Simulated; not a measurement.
All numbers below come from DFT PBE, scalar-relativistic, plane waves, PAW. Cutoff 420 eV, Γ-centred meshes of about 0.25 Å⁻¹ or finer for metals and 0.3 Å⁻¹ for insulators (2π included), Gaussian smearing. No spin polarisation.

A search for BaZr2O5 relaxed 22 candidates briefly (structure types from databases with the species swapped, cells proposed by chemical analogy and random cells on Wyckoff sites, of up to 16 atoms) and refined the best few.

Energies over the elements count from the elements' standard structures at the same level (O₂ as a molecule), with no fitted energy shifts.

Question: Which structure came out lowest?

Answer: Space group I4_1/amd (No. 141), tetragonal, a = 4.160 Å, c = 27.127 Å. Around Ba lie 4 O at 2.77 Å, 4 O at 2.94 Å, 4 O at 3.22 Å and 8 Zr at 3.62 Å; Zr has 6 O at 2.10–2.20 Å, 2 Zr at 3.29 Å and 4 Ba at 3.62 Å; around O on a site of symmetry -4m2 lie 2 Zr at 2.12 Å, 4 O at 2.77 Å and 4 Ba at 2.94 Å; around O on a site of symmetry 2mm lie 2 Zr at 2.10 Å, 2 Ba at 2.77 Å and 2 O at 2.77 Å; around O on a second site of symmetry 2mm lie 3 Zr at 2.11–2.20 Å, 2 O at 2.79 Å, 4 O at 3.01 Å, 2 Ba at 3.22 Å and 4 O at 3.22–3.25 Å. It came from a cell proposed by chemical analogy (I4_1/amd). The next of the refined candidates lies 15 meV/atom higher, a margin that mesh noise or the functional's error could turn. Its energy over the elements is −3.267 eV/atom, and it has a gap of 3.13 eV on the mesh. Its phonons weren't computed. 1 other screened cell within 0.15 eV/atom of the leader went unrefined.

```cif
data_structure
_symmetry_space_group_name_H-M 'I4_1/amd:1'
_symmetry_Int_Tables_number 141
_cell_length_a 4.1596
_cell_length_b 4.1596
_cell_length_c 27.1272
_cell_angle_alpha 90.000
_cell_angle_beta 90.000
_cell_angle_gamma 90.000
_cell_volume 469.35
loop_
_atom_site_label
_atom_site_type_symbol
_atom_site_symmetry_multiplicity
_atom_site_Wyckoff_symbol
_atom_site_fract_x
_atom_site_fract_y
_atom_site_fract_z
_atom_site_occupancy
Ba1 Ba 4 b 0.50000 0.00000 0.25000 1
Zr1 Zr 8 e 0.50000 0.50000 0.42202 1
O1 O 4 a 0.00000 0.00000 0.00000 1
O2 O 8 e 0.50000 0.00000 0.06726 1
O3 O 8 e 0.00000 0.50000 0.40920 1
```

It is the lowest that this search found, not a proven ground state; larger cells weren't tried, and a mixture of other phases may lie lower. Kohn–Sham gaps at this level usually fall short of measured ones. The runs of the search kept here took about 150 CPU minutes on Arm Neoverse V2, a shared host. Some candidate types were left out of the draw beforehand, so a known form may be missing.
